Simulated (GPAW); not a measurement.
# PtS (P-6m2) in GPAW: convergence with plane-wave cutoff (eV)

Aim: find how far plane-wave cutoff (eV) must go before the results for PtS settle, at r2SCAN. This setting moves, with any that are tied to it; all else stays.

Everything below comes from runs of GPAW 26.7.0. Logs are shortened: lines on timing, memory, paths and dates and some standing lists are left out, and cuts for length are marked. The log counts tension as positive stress, the text compression.

## (1) The structure

Symmetry: P-6m2, No. 187, hexagonal system. Conventional cell: a = 3.529 Å, b = 3.529 Å, c = 3.444 Å, α = 90.00°, β = 90.00°, γ = 120.00°. Pt (site symmetry -6m2) is surrounded by 6 S at 2.67 Å. Around S (site symmetry -6m2) lie 6 Pt at 2.67 Å.

The cell comes from a database or a generator and needn't be the stable form of this composition.

## (2) With plane-wave cutoff (eV) 200

Contents of run.py:

```python
from ase.dft.bandgap import bandgap
from ase.io import read, write
from ase.units import GPa
from gpaw import GPAW, PW

atoms = read('POSCAR')

calc = GPAW(mode=PW(200),
            xc='MGGA_X_R2SCAN+MGGA_C_R2SCAN',
            kpts={'size': (7, 7, 6), 'gamma': True},
            occupations={'name': 'fermi-dirac', 'width': 0.05},
            nbands=22,
            convergence={'density': 1e-05, 'energy': 1e-05},
            maxiter=100,
            txt='gpaw.txt')
atoms.calc = calc
energy = atoms.get_potential_energy()
forces = atoms.get_forces()
stress = atoms.get_stress()
calc.write('gs.gpw')
write('result.traj', atoms)
print(f'Energy: {energy:.6f} eV')
print('Forces (eV/A):')
print(forces.round(4))
print('Stress (GPa):', (stress / GPa).round(3))
print('Fermi level:', round(calc.get_fermi_level(), 4), 'eV')
print(f'Gap: {bandgap(calc)[0]:.4f} eV, direct: {bandgap(calc, direct=True)[0]:.4f} eV')
```

Contents of POSCAR:

```
PtS
1.0
    3.5287612833      0.0000000000      0.0000000000
   -1.7643806417      3.0559969152      0.0000000000
    0.0000000000      0.0000000000      3.4438961800
Pt S
1 1
Direct
    0.0000000000      0.0000000000      0.0000000000
    0.6666666667      0.3333333333      0.5000000000
```

Potentials or basis: GPAW PAW data sets (gpaw-data 1.2.1), pw.

Command:

```sh
OMP_NUM_THREADS=1 python run.py
```

Wall time 26 s (1 thread of Arm Neoverse N1, shared host); peak memory 0.26 GiB.

Results:

* Free energy: -27.7657 eV
* Pressure: -16.9 GPa
* Band gap on the k mesh: none (metal or under the smearing width)

## (3) With plane-wave cutoff (eV) 250

run.py, as its differences from that of step 2:

```diff
@@ -7,3 +7,3 @@
 
-calc = GPAW(mode=PW(200),
+calc = GPAW(mode=PW(250),
             xc='MGGA_X_R2SCAN+MGGA_C_R2SCAN',
```

POSCAR is that of step 2.

Potentials or basis: GPAW PAW data sets (gpaw-data 1.2.1), pw.

Command:

```sh
OMP_NUM_THREADS=1 python run.py
```

It took 36 s on 1 thread of Arm Neoverse N1, shared host; peak memory 0.26 GiB.

What came out:

| Item | Value |
| --- | --- |
| Free energy | -28.1580 eV |
| Pressure | -20.3 GPa |
| Band gap on the k mesh | none (metal or under the smearing width) |

## (4) With plane-wave cutoff (eV) 300

run.py, as its differences from that of step 3:

```diff
@@ -7,3 +7,3 @@
 
-calc = GPAW(mode=PW(250),
+calc = GPAW(mode=PW(300),
             xc='MGGA_X_R2SCAN+MGGA_C_R2SCAN',
```

POSCAR is that of step 3.

Command:

```sh
OMP_NUM_THREADS=1 python run.py
```

It took 38 s on 1 thread of Arm Neoverse N1, shared host; peak memory 0.26 GiB.

What came out:

* Free energy: -28.6009 eV
* Pressure: -19.4 GPa
* Band gap on the k mesh: none (metal or under the smearing width)

## (5) With plane-wave cutoff (eV) 350

run.py, as its differences from that of step 4:

```diff
@@ -7,3 +7,3 @@
 
-calc = GPAW(mode=PW(300),
+calc = GPAW(mode=PW(350),
             xc='MGGA_X_R2SCAN+MGGA_C_R2SCAN',
```

POSCAR is that of step 4.

Command:

```sh
OMP_NUM_THREADS=1 python run.py
```

It took 41 s on 1 thread of Arm Neoverse N1, shared host; peak memory 0.27 GiB.

What came out:

- Free energy: -28.8658 eV
- Pressure: -16.4 GPa
- Band gap on the k mesh: none (metal or under the smearing width)

## (6) With plane-wave cutoff (eV) 400

run.py, as its differences from that of step 5:

```diff
@@ -7,3 +7,3 @@
 
-calc = GPAW(mode=PW(350),
+calc = GPAW(mode=PW(400),
             xc='MGGA_X_R2SCAN+MGGA_C_R2SCAN',
```

POSCAR is that of step 5.

Potentials or basis: GPAW PAW data sets (gpaw-data 1.2.1), pw.

Command:

```sh
OMP_NUM_THREADS=1 python run.py
```

Run time: 65 s. Hardware: 1 thread of Arm Neoverse N1, shared host; peak memory 0.27 GiB.

What came out:

```
Free energy            : -28.9728 eV
Pressure               : -14.4 GPa
Band gap on the k mesh : none (metal or under the smearing width)
```

## (7) With plane-wave cutoff (eV) 500

run.py, as its differences from that of step 6:

```diff
@@ -7,3 +7,3 @@
 
-calc = GPAW(mode=PW(400),
+calc = GPAW(mode=PW(500),
             xc='MGGA_X_R2SCAN+MGGA_C_R2SCAN',
```

POSCAR is that of step 6.

Command:

```sh
OMP_NUM_THREADS=1 python run.py
```

Wall time 75 s (1 thread of Arm Neoverse N1, shared host); peak memory 0.28 GiB.

It converged, with:

```yaml
Free_energy: -29.0199 eV
Pressure: -13.2 GPa
Band_gap_on_the_k_mesh: none (metal or under the smearing width)
```

## (8) With plane-wave cutoff (eV) 600

run.py, as its differences from that of step 7:

```diff
@@ -7,3 +7,3 @@
 
-calc = GPAW(mode=PW(500),
+calc = GPAW(mode=PW(600),
             xc='MGGA_X_R2SCAN+MGGA_C_R2SCAN',
```

POSCAR is that of step 7.

Command:

```sh
OMP_NUM_THREADS=1 python run.py
```

It took 72 s on 1 thread of Arm Neoverse N1, shared host; peak memory 0.29 GiB.

It converged, with:

```
Free energy            : -29.0276 eV
Pressure               : -13.2 GPa
Band gap on the k mesh : none (metal or under the smearing width)
```

## (9) With plane-wave cutoff (eV) 800

run.py, as its differences from that of step 8:

```diff
@@ -7,3 +7,3 @@
 
-calc = GPAW(mode=PW(600),
+calc = GPAW(mode=PW(800),
             xc='MGGA_X_R2SCAN+MGGA_C_R2SCAN',
```

POSCAR is that of step 8.

Potentials or basis: GPAW PAW data sets (gpaw-data 1.2.1), pw.

Command:

```sh
OMP_NUM_THREADS=1 python run.py
```

It took 2.8 min on 1 thread of Arm Neoverse N1, shared host; peak memory 0.31 GiB.

The run converged. Its results:

| Item | Value |
| --- | --- |
| Free energy | -29.0342 eV |
| Pressure | -13.1 GPa |
| Band gap on the k mesh | none (metal or under the smearing width) |

## (10) With plane-wave cutoff (eV) 1000

run.py, as its differences from that of step 9:

```diff
@@ -7,3 +7,3 @@
 
-calc = GPAW(mode=PW(800),
+calc = GPAW(mode=PW(1000),
             xc='MGGA_X_R2SCAN+MGGA_C_R2SCAN',
```

POSCAR is that of step 9.

Potentials or basis: GPAW PAW data sets (gpaw-data 1.2.1), pw.

Command:

```sh
OMP_NUM_THREADS=1 python run.py
```

gpaw.txt:

```text
__  _  _
 | _ |_)|_||  |
 |__||  | ||/\| - 26.7.0

Input parameters:
  mode=PW(ecut=1000.0),
  convergence={'density': 1e-05, 'energy': 1e-05},
  kpts=MonkhorstPack(size=(7, 7, 6), gamma=True),
  maxiter=100,
  nbands=22,
  occupations=Occupations(name='fermi-dirac', width=0.05),
  xc=XC(name='MGGA_X_R2SCAN+MGGA_C_R2SCAN')

Diagonalizing LCAO Hamiltonian
Converting LCAO to pw mode

            S

       Pt

Atoms  # Å, Bohr magnetons
|   | symbol |        x |        y |        z |    initial magnetic moments |
|---|--------|----------|----------|----------|-----------------------------|
| 0 |     Pt | 0.000000 | 0.000000 | 0.000000 | ( 0.0000,  0.0000,  0.0000) |
| 1 |      S | 1.764381 | 1.018666 | 1.721948 | ( 0.0000,  0.0000,  0.0000) |

Unit cell  # Å
| periodic |         x |        y |        z |  lengths |     angles |
|----------|-----------|----------|----------|----------|------------|
|      yes |  3.528761 | 0.000000 | 0.000000 | 3.528761 |  90.000000 |
|      yes | -1.764381 | 3.055997 | 0.000000 | 3.528761 |  90.000000 |
|      yes |  0.000000 | 0.000000 | 3.443896 | 3.443896 | 120.000000 |

Number of symmetries: 12
Symmetry operations  # r_c * U_cc + t_c -> r_c
|    | kind |            matrix            |
|----|------|------------------------------|
|  0 |  σ   |  1, 1, 0,  0,-1, 0,  0, 0, 1 |
|  1 |  C2  |  1, 1, 0,  0,-1, 0,  0, 0,-1 |
|  2 |  E   |  1, 0, 0,  0, 1, 0,  0, 0, 1 |
|  3 |  σ   |  1, 0, 0,  0, 1, 0,  0, 0,-1 |
|  4 |  C3  |  0, 1, 0, -1,-1, 0,  0, 0, 1 |
|  5 |  S3  |  0, 1, 0, -1,-1, 0,  0, 0,-1 |
|  6 |  σ   |  0,-1, 0, -1, 0, 0,  0, 0, 1 |
|  7 |  C2  |  0,-1, 0, -1, 0, 0,  0, 0,-1 |
|  8 |  σ   | -1, 0, 0,  1, 1, 0,  0, 0, 1 |
|  9 |  C2  | -1, 0, 0,  1, 1, 0,  0, 0,-1 |
| 10 |  C3  | -1,-1, 0,  1, 0, 0,  0, 0, 1 |
| 11 |  S3  | -1,-1, 0,  1, 0, 0,  0, 0,-1 |

BZ-sampling:
  Number of BZ points: 294
  Number of IBZ points: 32

  Monkhorst-Pack size: [7, 7, 6]
  Monkhorst-Pack shift: [0.0, 0.0, 0.08333333333333333]

K-points  # in reciprocal-cell coordinates
|     |                                coordinates |     weight |
|-----|--------------------------------------------|------------|
|   0 | (  0.00000000,   0.00000000,   0.00000000) | 0.00340136 |
|   1 | (  0.00000000,   0.00000000,   0.16666667) | 0.00680272 |
|   2 | (  0.00000000,   0.00000000,   0.33333333) | 0.00680272 |
|   3 | (  0.00000000,   0.00000000,   0.50000000) | 0.00340136 |
|   4 | (  0.14285714,   0.00000000,   0.00000000) | 0.02040816 |
|   5 | (  0.14285714,   0.00000000,   0.16666667) | 0.04081633 |
|   6 | (  0.14285714,   0.00000000,   0.33333333) | 0.04081633 |
|   7 | (  0.14285714,   0.00000000,   0.50000000) | 0.02040816 |
|   8 | (  0.28571429,  -0.14285714,   0.00000000) | 0.02040816 |
|   9 | (  0.28571429,  -0.14285714,   0.16666667) | 0.04081633 |
| ... |                                            |            |
|  31 | (  0.42857143,   0.42857143,   0.50000000) | 0.02040816 |

Plane wave coefficients: 2690
Cutoff: 1000.0 eV

Spin-components: 1 (collinear spins)
Bands:           22
Projectors:      11
Spin-degeneracy: 2
Datatype:        complex128

Parallelization:
  kpt:    1
  domain: 1
  band:   1

Density:
  Valence electrons: 22.0
  Components: 1
  Grid points: [27 27 27]
  Charge: 0.0  # |e|

Potential:
  Grid points: [27 27 27]

species:
  Pt:
    name:    Platinum
    Z:       78.0
    valence: 16
    core:    62
    charge:  0.0  # [|e|]
    compensation charges:
      type: gauss
      rc: 0.41  # [Å]
      lmax: 2
    cutoffs:
      filter: 2.26  # [Å]
      core: 2.26  # [Å]
    projectors
    | kind |    occ | energy [eV] | rcut [Å] |
    |------|--------|-------------|----------|
    |   6s |  1.000 |      -5.628 |    1.307 |
    |   5p |  6.000 |     -56.051 |    1.371 |
    |   6p |  0.000 |      -0.845 |    1.371 |
    |   5d |  9.000 |      -6.153 |    1.307 |
    |    s |        |      21.583 |    1.307 |
    |    d |        |      21.058 |    1.307 |

    Using partial waves for Pt as LCAO basis

  S:
    name:    Sulfur
    Z:       16.0
    valence: 6
    core:    10
    charge:  0.0  # [|e|]
    compensation charges:
      type: gauss
      rc: 0.24  # [Å]
      lmax: 2
    cutoffs:
      filter: 1.77  # [Å]
      core: 1.66  # [Å]
    projectors
    | kind |    occ | energy [eV] | rcut [Å] |
    |------|--------|-------------|----------|
    |   3s |  2.000 |     -17.254 |    0.974 |
    |   3p |  4.000 |      -7.008 |    0.979 |
    |    s |        |       9.957 |    0.974 |
    |    p |        |      20.203 |    0.979 |
    |    d |        |       0.000 |    0.900 |

    Using partial waves for S as LCAO basis

Reference energy: -511232.982665  # eV

eigensolver:
  PPCG
  Converge bands: occupied
  niter=2

density mixing:
  MSR1-Mixer
  Pratt-step length: 0.05
  Maximum mixing coefficient: 0.75
  Old densities: 10
  SVD Regularization: 0.005
  Good broyden scale: 1.0
  Trust region scale: 1.0
  Backstep threshold: 4.0
  History deletion threshold: 6.0
  Fourier metric: weight=20.0, sigma=0.015

occupation numbers:
  Fermi-Dirac:
    width: 0.0500  # eV

poisson solver:
  ecut: 8000.0  # eV

xc functional:
  name: MGGA_X_R2SCAN+MGGA_C_R2SCAN with 2 nearest neighbor stencil

convergence criteria:
- Maximum integral of absolute [dens]ity change: 1e-05 electrons / valence electron
- Maximum [total energy] change in last 3 cyles: 1e-05 eV / valence electron
- Maximum integral of absolute [eigenst]ate change: 4e-08 eV^2 / valence electron
maximum number of iterations: 100

SCF iterations
|iter     | |      energy | eigst |  dens |
|---------|-|-------------|-------|-------|
|iter:   1| |  -34.387191 | +0.25 |       |
|iter:   2| |  -29.051283 | -1.39 | -1.34 |
|iter:   3| |  -29.015996 | -2.71 | -1.51 |
|iter:   4| |  -29.018238 | -2.94 | -1.65 |
|iter:   5| |  -29.026899 | -2.86 | -1.83 |
|iter:   6| |  -29.031077 | -3.16 | -2.23 |
|iter:   7| |  -29.031077 | -5.15 | -2.72 |
|iter:   8| |  -29.031005c| -5.35 | -2.84 |
|iter:   9| |  -29.030933c| -6.23 | -2.99 |
|iter:  10| |  -29.030901c| -6.02 | -3.20 |
|iter:  11| |  -29.030900c| -6.79 | -3.80 |
|iter:  12| |  -29.030900c| -8.28c| -4.70 |
|iter:  13| |  -29.030900c| -8.77c| -5.45c|

Converged in 13 steps
Energy contributions relative to reference atoms: (reference = -511232.982665)

Energy contributions:
  Kinetic:          -5.582778
  Coulomb:           3.501944
  Zero:             -0.567598
  External:          0.000000
  Xc:              -26.377039
  Entropy:          -0.010859
  Spinorbit:         0.000000
  ----------------------------
  Free energy:     -29.036330
  Extrapolated:    -29.030900

dipole moment: (-4.389252, -11.077829, -11.504804)  # |e|*Ang

Fermi level: 7.485
Eigenvalues  # (at kpt = [0.000, 0.000, 0.000])
| band index |      eig [eV] | occ [0-2] |
|------------|---------------|-----------|
|          0 |       -46.225 |     2.000 |
|        ... |               |           |
|          2 |       -46.082 |     2.000 |
|          3 |        -7.737 |     2.000 |
|          4 |         3.339 |     2.000 |
|          5 |         3.339 |     2.000 |
|          6 |         3.604 |     2.000 |
|          7 |         4.923 |     2.000 |
|          8 |         5.441 |     2.000 |
|          9 |         5.441 |     2.000 |
|         10 |         7.945 |     0.000 |
|         11 |         7.945 |     0.000 |
|         12 |         8.380 |     0.000 |
|         13 |        15.620 |     0.000 |
|         14 |        15.932 |     0.000 |
|         15 |        15.932 |     0.000 |
|         16 |        21.375 |     0.000 |
|         17 |        21.375 |     0.000 |
|        ... |               |           |
|         21 |        28.179 |     0.000 |

No gap
No difference between direct/indirect transitions

Forces  # eV/Ang
|        x |       y |       z |
|----------|---------|---------|
| -0.00000 | 0.00000 | 0.00000 |  # Pt   0
| -0.00000 | 0.00000 | 0.00000 |  # S    1

Stress tensor  # eV/Ang^3
|        x |        y |        z |
|----------|----------|----------|
| 0.071134 | 0.000000 | 0.000000 |
| 0.000000 | 0.071134 | 0.000000 |
| 0.000000 | 0.000000 | 0.102299 |

# Writing to gs.gpw (mode='')
```

Wall time 4.2 min (1 thread of Arm Neoverse N1, shared host); peak memory 0.34 GiB.

What came out:

| Property | Result |
| --- | --- |
| Free energy | -29.0363 eV |
| Pressure | -13.1 GPa |
| Band gap on the k mesh | none (metal or under the smearing width) |

## (11) Result

| plane-wave cutoff (eV) | energy less the tightest run, at zero smearing (meV/atom) | pressure (GPa) | SCF cycles | CPU time (s) | peak memory (GiB) |
| --- | --- | --- | --- | --- | --- |
| 200 | 635.33 | -16.91 | 13 | 26 | 0.26 |
| 250 | 439.16 | -20.25 | 13 | 36 | 0.26 |
| 300 | 217.73 | -19.38 | 13 | 38 | 0.26 |
| 350 | 85.26 | -16.45 | 13 | 41 | 0.27 |
| 400 | 31.78 | -14.44 | 13 | 65 | 0.27 |
| 500 | 8.20 | -13.24 | 13 | 75 | 0.28 |
| 600 | 4.39 | -13.16 | 13 | 72 | 0.29 |
| 800 | 1.04 | -13.09 | 13 | 170 | 0.31 |
| 1000 | 0.00 | -13.06 | 13 | 250 | 0.34 |

Against the tightest run, the pressure stays within 0.1 GPa from 600 on. Not settled before the last step: the energy (to 1 meV/atom). The tightest run that finished is the yardstick and may itself not be fully converged.

Caveats: the PAW data sets were made with another functional, which shifts forces and pressure a little.
